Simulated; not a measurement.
The structure comes from a relaxation in the same program, started in the CsCl type. Whether it is a known phase or the ground state wasn't checked. The listed cell was then made from it by scaling, straining or moving an atom.

CuO: DFT, PBE, all-electron LAPW, scalar-relativistic. What sets it apart from a plain run of this crystal: z strained by -3 % at fixed volume.

Command: `dft run input.yaml --threads 1 --pin off --max-ram 2048MiB --backend cpu --events-out ev --progress --plain --runs-dir out` The run took 35 s on 1 thread of Arm Neoverse V2 (shared host), peak memory 0.63 GiB.

```yaml
crystal:
  lattice:
    - [2.6772985118, 0.0, 0.0]
    - [0.0, 2.6772985118, 0.0]
    - [0.0, 0.0, 2.5577282366]
  atoms:
    - { symbol: Cu, position: [0.0, 0.0, 0.0] }
    - { symbol: O, position: [0.5, 0.5, 0.5] }
kpoints:
  mp_grid: { grid: [12, 12, 12] }
scf:
  occupations: { method: fermi_dirac, width: 0.08 }
hamiltonian:
  xc: pbe
  pseudopotentials: { kind: all_electron, lapw: { basis_error: 0.00025 } }
output:
  forces: true
  stress: true
  eigenvalues: true
```

Output (standing set-up lines are left out):

```
LAPW: plane waves up to 9.752 Å⁻¹, error target 2.5e-4 eV per atom; small_component_spin mean_spin; O in spheres of 1.040 Å, 8 of its electrons in bands, Dirac shells []; Cu in spheres of 1.244 Å, 19 of its electrons in bands, Dirac shells []
Basis set: ecut = 362.30573186946003 eV, 271 PW (Γ), exchange–correlation at level 2
Symmetry: 16 space group operations
Space group: P4/mmm (ITA 123), of the structure as read, at distance tolerance 2.6e-5 Å
k-points: 196 of 1728
iter 1 solved again at ethr=1.93e-2 eV; its pass at ethr=1.00e-1 eV (dr2=5.21e0 eV) is discarded
SCF iter   1: F=—  HF=-47083.215255 eV  |F-HF|=—  |Δ(HF+E_count)|=         —  Δρ=1.48e-1  dr2=5.21e0  ethr=1.93e-2  ⟨swp⟩=2.0  Hψ=22982  notcnv=0
preconditioner: auto → none  [metal: Δε(μ)=0.004 eV  Ē_g=14.622 eV  σ=0.080 eV  W_gap=0.01  n_scr=6 (ndim 8)  ℏωp=35.8 eV  f_vac=0.000  D(μ)=5.78/eV (n_scr^D=138)  sad-step TF]
SCF iter   2: F=—  HF=-47085.825600 eV  |F-HF|=—  |Δ(HF+E_count)|=    2.61e0  Δρ=1.01e-1  dr2=2.06e0  ethr=1.93e-2  ⟨swp⟩=2.6  Hψ=10763  notcnv=0
iter 3 solved again at ethr=7.36e-4 eV; its pass at ethr=7.64e-3 eV (dr2=1.99e-1 eV) is discarded
SCF iter   3: F=—  HF=-47080.598429 eV  |F-HF|=—  |Δ(HF+E_count)|=    5.23e0  Δρ=3.32e-2  dr2=1.99e-1  ethr=7.36e-4  ⟨swp⟩=2.0  Hψ=18063  notcnv=0
SCF iter   4: F=—  HF=-47080.223721 eV  |F-HF|=—  |Δ(HF+E_count)|=   3.75e-1  Δρ=3.82e-2  dr2=3.54e-1  ethr=7.36e-4  ⟨swp⟩=2.7  Hψ=10891  notcnv=0
SCF iter   5: F=—  HF=-47080.164876 eV  |F-HF|=—  |Δ(HF+E_count)|=         —  Δρ=2.68e-2  dr2=1.65e-1  ethr=7.36e-4  ⟨swp⟩=2.1  Hψ=10594  notcnv=0
the basis was enlarged: its passes take 1.2 MiB over the memory plan, 1 of 1 planned eigensolver slots
SCF iter   6: F=—  HF=-47080.119414 eV  |F-HF|=—  |Δ(HF+E_count)|=   4.55e-2  Δρ=1.96e-2  dr2=8.92e-2  ethr=6.11e-4  ⟨swp⟩=2.0  Hψ=9778  notcnv=0
SCF iter   7: F=—  HF=-47080.077464 eV  |F-HF|=—  |Δ(HF+E_count)|=   4.19e-2  Δρ=7.52e-3  dr2=1.32e-2  ethr=3.30e-4  ⟨swp⟩=2.0  Hψ=9868  notcnv=0
SCF iter   8: F=—  HF=-47080.070083 eV  |F-HF|=—  |Δ(HF+E_count)|=   7.38e-3  Δρ=1.34e-3  dr2=4.12e-4  ethr=4.88e-5  ⟨swp⟩=2.0  Hψ=9978  notcnv=0
SCF iter   9: F=—  HF=-47080.069864 eV  |F-HF|=—  |Δ(HF+E_count)|=   2.18e-4  Δρ=3.70e-4  dr2=3.18e-5  ethr=1.53e-6  ⟨swp⟩=2.0  Hψ=9969  notcnv=0
SCF iter  10: F=—  HF=-47080.069846 eV  |F-HF|=—  |Δ(HF+E_count)|=   1.83e-5  Δρ=3.12e-5  dr2=2.21e-7  ethr=1.18e-7  ⟨swp⟩=2.0  Hψ=9969  notcnv=0
SCF iter  11: F=-47080.069846 eV  HF=-47080.069846 eV  |F-HF|=1.70e-9  |Δ(HF+E_count)|=   8.41e-8  Δρ=2.14e-6  dr2=4.95e-10  ethr=8.18e-10  ⟨swp⟩=2.0  Hψ=9970  notcnv=0
SCF 1 converged in 11 iterations: F = -47080.069846 eV  dr2 = 4.95e-10
SCF converged after 11 iterations
Free energy (F): -47080.069846 eV
Harris-Foulkes:  -47080.069846 eV  (|F-HF|=1.70e-9)
Internal energy: -47080.007732 eV  (E = F + TS)
E sigma→0 (E₀):  -47080.038789 eV
Entropy (-TS):   -0.062114 eV (-31.057 meV/atom)
Fermi energy:    13.448811 eV
--- Per-component energies (eV) ---
  E_band       = -1365.995463
  E_kinetic    = 47850.372146
  E_xc         = -2071.577263
  E_electrostatic = -92858.802615  (all electrons and nuclei)
  E_smearing   = -0.062114  (= −TS)
  E_closure    = 0.000000  (closes the sum)
  E_atoms      = -47071.435960  (free atoms, spherical and without spin; not in F)
  Σ components = -47080.069846   (vs F -47080.069846, Δ=0.00e0)
  Basis errors (estimates in eV, not in F): energy 7.1e-5 per atom: plane waves 6.2e-5 (3.2e-5 summed), levels above the bands 1.3e-96, relativity 4.3e-9, radial functions 8.5e-6, core shells 3.2e-11; eigenvalues (radial functions only) 1.4e-6; not estimated: angular momenta, meshes, grids; target (lapw.basis_error) 2.5e-4; muffin-tin radii O 1.040 Å, Cu 1.244 Å
--- Forces (eV/Å), atoms counted from 1 ---
  atom   1  Cu     0.00000000     0.00000000     0.00000000
  atom   2  O     -0.00000000     0.00000000     0.00000000
  max |Σ_I F_I| component: 6.98e-30 eV/Å
--- Stress (GPa, compression-positive) ---
       -3.664414       0.000000      -0.000000
        0.000000      -3.664414       0.000000
       -0.000000       0.000000       8.141142
  P = ⅓ Tr σ = 0.2708 GPa (2.708 kbar)
--- Band table (eV; the first three rows and the last of 196) ---
  k-point 0: bands = ["-492.7014", "-98.5996", "-55.9770", "-55.9640", "-55.9640", "-5.8090", "10.1698", "10.2947", "11.4256", "11.4256", "11.8564", "11.9315", "11.9315", "12.0190", "14.1086", "28.6318", "29.6816", "32.5202"]
  k-point 1: bands = ["-492.7014", "-98.5993", "-55.9807", "-55.9637", "-55.9637", "-5.7328", "10.0812", "10.3153", "11.1692", "11.1692", "11.4913", "11.8616", "12.2138", "12.2138", "14.7085", "28.7124", "29.1134", "32.4514"]
  k-point 2: bands = ["-492.7014", "-98.5985", "-55.9911", "-55.9629", "-55.9629", "-5.5161", "9.3383", "10.3717", "10.8008", "10.8008", "11.2255", "11.8760", "12.6561", "12.6561", "15.7093", "27.7510", "28.9550", "32.2225"]
  k-point 195: bands = ["-492.7014", "-98.5904", "-56.0271", "-55.9885", "-55.9885", "-3.0138", "7.6192", "7.6482", "7.6482", "12.3069", "12.4078", "13.6776", "13.7772", "13.7772", "20.2310", "20.5617", "20.5617", "26.3819"]
```
